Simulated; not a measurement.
Level of theory: DFT PBE, scalar-relativistic, plane waves, PAW. Settings: cutoff 420 eV, Γ-centred meshes spaced at most about 0.3 Å⁻¹, and about 0.25 Å⁻¹ or finer for metals (2π included), Gaussian smearing. No spin polarisation.

Each guess is relaxed in cell and atoms at zero pressure, on a coarse mesh first where it starts far from rest and then on a converged one. The steps can't lower the symmetry of the start, but it can rise. Energies are static (0 K, no zero-point motion).

Two unrelaxed guesses for CoSi6Ni2:

A. (collinear spin from parallel moments)

Space group P-3m1 (No. 164). a = 3.857 Å, b = 3.857 Å, c = 9.448 Å, α = 90.00°, β = 90.00°, γ = 120.00°
```json
{"atom": "Co", "site": "1b", "symmetry": "-3m.", "x": "0.0000", "y": "0.0000", "z": "0.5000"}
{"atom": "Si", "site": "2d", "symmetry": "3m.", "x": "0.6667", "y": "0.3333", "z": "0.5833"}
{"atom": "Si", "site": "2c", "symmetry": "3m.", "x": "0.0000", "y": "0.0000", "z": "0.2500"}
{"atom": "Si", "site": "2d", "symmetry": "3m.", "x": "0.3333", "y": "0.6667", "z": "0.9167"}
{"atom": "Ni", "site": "2d", "symmetry": "3m.", "x": "0.6667", "y": "0.3333", "z": "0.8333"}
```

B. (collinear spin from parallel moments)

Space group P-3m1 (No. 164). a = 3.857 Å, b = 3.857 Å, c = 9.448 Å, α = 90.00°, β = 90.00°, γ = 120.00°
```json
{"atom": "Co", "site": "1a", "symmetry": "-3m.", "x": "0.0000", "y": "0.0000", "z": "0.0000"}
{"atom": "Si", "site": "2d", "symmetry": "3m.", "x": "0.3333", "y": "0.6667", "z": "0.5833"}
{"atom": "Si", "site": "2d", "symmetry": "3m.", "x": "0.6667", "y": "0.3333", "z": "0.9167"}
{"atom": "Si", "site": "2c", "symmetry": "3m.", "x": "0.0000", "y": "0.0000", "z": "0.2500"}
{"atom": "Ni", "site": "2d", "symmetry": "3m.", "x": "0.3333", "y": "0.6667", "z": "0.3333"}
```

Question: Do they relax into the same structure? If not, which is lower?

Answer: Yes. Both fall into one structure. A: P-3m1 at 13.5 Å³/atom → P-3m1 at 13.1 Å³/atom; B: P-3m1 at 13.5 Å³/atom → P-3m1 at 13.1 Å³/atom. Conventional cell: a = 3.822 Å, c = 9.342 Å. Around Co lie 8 Si at 2.29–2.32 Å; Si on its first site is surrounded by 4 Ni at 2.33–2.34 Å and 6 Si at 2.72 Å; Si on its second site has 3 Co at 2.32 Å, 1 Ni at 2.39 Å and 6 Si at 2.65–2.70 Å; around Ni lie 8 Si at 2.33–2.39 Å; 1 more site not described.

```
CELL_PARAMETERS angstrom
3.82193 0.00000 0.00000
-1.91096 3.30989 0.00000
0.00000 0.00000 9.34183
ATOMIC_POSITIONS crystal
Co 0.00000 0.00000 0.00000
Si 0.33333 0.66667 0.58494
Si 0.66667 0.33333 0.92161
Si 0.00000 0.00000 0.24472
Si 0.33333 0.66667 0.07839
Si 0.66667 0.33333 0.41506
Si 0.00000 0.00000 0.75528
Ni 0.33333 0.66667 0.33406
Ni 0.66667 0.33333 0.66594
```

Ends held by symmetry can be saddle points. This end isn't the lowest form computed: that has space group I4/mmm (No. 139) and lies 3 meV/atom below it. Some types were kept out of the candidates beforehand, so the set may lack a known form.
